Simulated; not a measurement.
**A trial form of B5C2**

The calculation used DFT PBE, scalar-relativistic, plane waves, PAW. Cutoff 420 eV, Gaussian smearing, Γ-centred meshes. Cell and atoms relax first on a coarse mesh, the cell is then made exact in the group found at 0.06 to 0.08 Å, and last on a converged mesh; the steps can't lower the symmetry of their start. No spin polarisation.

The guess for B5C2 was proposed by analogy with related compounds (C2/m, No. 12). Its size is a guess.

Space group C2/m (No. 12). a = 8.425 Å, b = 5.715 Å, c = 5.088 Å, α = 90.00°, β = 116.49°, γ = 90.00°
| atom | site | symmetry | x | y | z |
| --- | --- | --- | --- | --- | --- |
| B | 8j | 1 | 0.5570 | 0.7535 | 0.1960 |
| B | 8j | 1 | 0.8315 | 0.1560 | 0.0120 |
| B | 4i | m | 0.9880 | 0.0000 | 0.3250 |
| C | 4i | m | 0.5700 | 0.0000 | 0.4310 |
| C | 4i | m | 0.8040 | 0.0000 | 0.6900 |

Formation energies are uncorrected and refer to the elements' standard structures at the same level.

Q: Which structure results?

A: The symmetry stays C2/m (No. 12). The volume per atom shrinks by 9.6 %, from 7.8 to 7.1 Å³. The shortest distance goes from 1.62 Å (C–C) to 1.53 Å (C–C). Conventional cell: a = 8.275 Å, b = 5.514 Å, c = 4.985 Å, β = 119.4°. B on a site of symmetry 1 has 1 C at 1.59 Å, 4 B at 1.73–1.82 Å and 1 C at 1.77 Å; B on a second site of symmetry 1 is surrounded by 5 B at 1.65–1.80 Å and 1 C at 1.69 Å; B on a site of symmetry m has 5 B at 1.65–1.77 Å and 1 C at 1.75 Å; around C on its first site lie 1 C at 1.53 Å and 2 B at 1.59 Å; around C on its second site lie 1 C at 1.53 Å and 5 B at 1.69–1.77 Å.

Space group C2/m (No. 12). a = 8.275 Å, b = 5.514 Å, c = 4.985 Å, α = 90.00°, β = 119.35°, γ = 90.00°
| atom | site | symmetry | x | y | z |
| --- | --- | --- | --- | --- | --- |
| B | 8j | 1 | 0.0599 | 0.2628 | 0.2093 |
| B | 8j | 1 | 0.3324 | 0.6629 | 0.0040 |
| B | 4i | m | 0.4966 | 0.5000 | 0.3314 |
| C | 4i | m | 0.1050 | 0.5000 | 0.4161 |
| C | 4i | m | 0.3000 | 0.5000 | 0.6939 |

Q: Give its energy and gap.

A:

- Formation energy: +0.052 eV/atom
- Gap on the 6×6×6 mesh of the 14-atom cell: 0.95 eV

A positive value: parting into the elements would lower its energy.

The last run used Gaussian smearing of 0.02 eV. Kohn–Sham gaps at this level usually fall short of measured ones. The reference form of C is held partly by dispersion forces, which this level lacks. A later test with randomly moved atoms came back to the same energy, though modes that don't fit the test's cell weren't probed. Another cell of the same search, in C2/m, lies 21 meV/atom lower, so this cell isn't the stable form at this level.

Timing: 3 of the runs behind this (PBE cell relaxation; inputs of 14 atoms) took 26 to 31 s of wall time each, on one thread of Intel Xeon 6975P-C (Granite Rapids). Launch command: `dft run input.yaml --threads 1 --pin off --max-ram 2560MiB --backend cpu --events-out ev --progress --plain --runs-dir out`. The hosts were shared, and the program was a development build.
